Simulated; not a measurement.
Structure relaxation of SrMgF4

All numbers below come from DFT PBE, scalar-relativistic, plane waves, PAW. Cutoff 420 eV, Γ-centred k mesh, Gaussian smearing, no spin polarisation in the final step.

SrMgF4 was placed on the sites of a reported RbAlF4 cell (P4/mmm, No. 123), with Sr in place of Rb, Mg in place of Al, at a guessed volume.

```
CELL_PARAMETERS angstrom
3.62999 0.00000 0.00000
0.00000 3.62999 0.00000
0.00000 0.00000 6.25679
ATOMIC_POSITIONS crystal
Sr 0.50000 0.50000 0.50000
Mg 0.00000 0.00000 0.00000
F 0.50000 0.00000 0.00000
F 0.00000 0.50000 0.00000
F 0.00000 0.00000 0.27700
F 0.00000 0.00000 0.72300
```

Cell and atoms relax at zero pressure; the relaxation can't lower the symmetry of the start. After a coarse first stage the cell is made exact in the group found at 0.06 Å.

Energies over the elements count from the elements' standard structures at the same level (F₂ as a molecule), with no empirical corrections.

(1) Describe the relaxed structure.

(2) What are its volume, energy, density and gap?

Results:

(1) It keeps P4/mmm (No. 123). Conventional cell: a = 3.763 Å, c = 6.379 Å. Sr has 8 F at 2.90 Å; around Mg lie 4 F at 1.88 Å and 2 F at 2.05 Å; around F on Wyckoff site f (2 atoms of the primitive cell) lie 2 Mg at 1.88 Å; F on Wyckoff site g (2 atoms of the primitive cell) has 1 Mg at 2.05 Å and 1 F at 2.28 Å.

Space group P4/mmm (No. 123). a = 3.763 Å, b = 3.763 Å, c = 6.379 Å, α = 90.00°, β = 90.00°, γ = 90.00°
```
atom site symmetry x y z
  Sr    1d     4/mmm  0.5000  0.5000  0.5000
  Mg    1a     4/mmm  0.0000  0.0000  0.0000
   F    2f mmm.  0.5000  0.0000  0.0000
   F    2g       4mm  0.0000  0.0000  0.3211
```

(2) The volume per atom is 15.05 Å³ and the density is 3.46 g/cm³. The energy over the elements is -3.328 eV/atom and the gap on the 6×6×4 mesh is 3.50 eV.

The final run used a 6×6×4 mesh on its 6-atom cell and 0.02 eV smearing. A structure relaxed within its symmetry needn't be a true minimum. The steps took about 80 core-seconds in all.

Cost: 3 runs of about 1.3 core-minutes in all, on Arm Neoverse V1 (shared hosts).